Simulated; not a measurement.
**Electric field gradients in MgF2**

```xyz
3
Lattice="3.1124 0.0000 0.0000 -1.5562 2.6954 0.0000 0.0000 0.0000 5.1512" Properties=species:S:1:pos:R:3 pbc="T T T"
Mg    0.0000    0.0000    0.0000
F     0.0000    1.7969    0.9412
F     1.5562    0.8985    4.2101
```

Atom numbers follow the list: Mg1, F2, F3.

The structure comes from a relaxation in the same program, started in the CdI2 type, and has space group P-3m1. Whether it is a known phase or the ground state wasn't checked.

Levels of theory: DFT, PBE, all-electron PAW with datasets made for the crystal, scalar-relativistic; DFT, PBE, PAW with the program's default frozen-core files, scalar-relativistic.

For the crystal-made all-electron datasets (AE datasets): a Γ-centred 13×13×7 k mesh, Fermi–Dirac smearing of 0.05 eV, cutoff 360 eV (chosen by the program for this cell), no spin polarisation. PAW takes a cutoff of 420 eV at this cell. The runs share mesh, smearing and spin set-up.

Vzz is the principal value of largest size of the traceless field-gradient tensor, in 10²¹ V/m², and η = (Vxx − Vyy)/Vzz with |Vzz| ≥ |Vyy| ≥ |Vxx|.

Problem. Give the field gradient at each independent site.

Solution. 
```csv
site,site symmetry,"Vzz (η), AE datasets","Vzz (η), PAW"
Mg1,-3m.,1.51 (η = 0.00),1.49 (η = 0.00)
F2,3m.,-3.10 (η = 0.00),-3.12 (η = 0.00)
```

Problem. Taking Q(Mg-25) = 0.199 b, what quadrupole coupling constant follows at Mg1 from AE datasets?

Solution. Cq = eQVzz/h = 24.180 MHz × 0.199 × (1.51) = 7.27 MHz.

Of two timed runs behind this (inputs of 3 atoms), the shorter needed 18 s of wall time and the longer 21 s, on one thread (processor not recorded). The program was a development build.
